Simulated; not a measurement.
Method: DFT PBE, scalar-relativistic, plane waves, PAW. All cells share a 420 eV cutoff and Γ-centred k meshes spaced about 0.3 Å⁻¹ or finer (0.25 for metals, 2π included). No spin polarisation.

All energies are static (0 K, no zero-point motion).

Compare these two cells of PtBr2, each relaxed at this level.

A.

```cif
data_structure
_symmetry_space_group_name_H-M 'Cmcm'
_symmetry_Int_Tables_number 63
_cell_length_a 14.7298
_cell_length_b 3.6307
_cell_length_c 9.1016
_cell_angle_alpha 90.000
_cell_angle_beta 90.000
_cell_angle_gamma 90.000
_cell_volume 486.75
loop_
_atom_site_label
_atom_site_type_symbol
_atom_site_symmetry_multiplicity
_atom_site_Wyckoff_symbol
_atom_site_fract_x
_atom_site_fract_y
_atom_site_fract_z
_atom_site_occupancy
Pt1 Pt 4 c 0.00000 0.30108 0.25000 1
Br1 Br 8 g 0.61214 0.30105 0.25000 1
```

B.

```cif
data_structure
_symmetry_space_group_name_H-M 'P2_1'
_symmetry_Int_Tables_number 4
_cell_length_a 4.7169
_cell_length_b 6.5654
_cell_length_c 6.5646
_cell_angle_alpha 90.000
_cell_angle_beta 92.974
_cell_angle_gamma 90.000
_cell_volume 203.02
loop_
_atom_site_label
_atom_site_type_symbol
_atom_site_symmetry_multiplicity
_atom_site_Wyckoff_symbol
_atom_site_fract_x
_atom_site_fract_y
_atom_site_fract_z
_atom_site_occupancy
Pt1 Pt 2 a 0.49971 0.25004 0.24997 1
Br1 Br 2 a 0.35922 0.94532 0.04946 1
Br2 Br 2 a 0.35973 0.55465 0.44040 1
```

Question: Which is lower in energy, and by how much?

Answer: A is lower, by 171 meV/atom. A has space group Cmcm (No. 63), 40.6 Å³/atom and a gap of 0.85 eV on its mesh; B has space group P2_1 (No. 4), 33.8 Å³/atom and a gap of 0.09 eV. Counting Br atoms around Pt (those within 1.25 times the shortest such distance or 1.15 times the sum of covalent radii), A and B both have Pt 4. Both come from trial cells of a structure search, whose lowest cell (P-1, 41.5 Å³/atom) lies 14 meV/atom below the lower of the two.

Weakly bound directions are ill-defined at this level, which has no dispersion term (Cmcm, P2_1), and this can change margins and order among such cells. Spin–orbit coupling, which can matter for Pt, is left out. Kohn–Sham gaps at this level usually fall short of measured ones. Small gaps are read on the mesh alone, and bands can cross between its points. With atoms moved at random, A came back. B had no clear such test and can be a saddle point. Some candidate types were left out of the draw beforehand, so a known form may be missing.

Run times: 3 of the runs behind this (PBE cell relaxation; inputs of 6 atoms) needed 70 s to 3.8 min of wall time each, on one thread of Intel Xeon at 2.7 GHz. Launch command: `dft run input.yaml --threads 1 --pin off --max-ram 2560MiB --backend cpu --events-out ev --progress --plain --runs-dir out`. The hosts were shared with other jobs. The program was a development build.
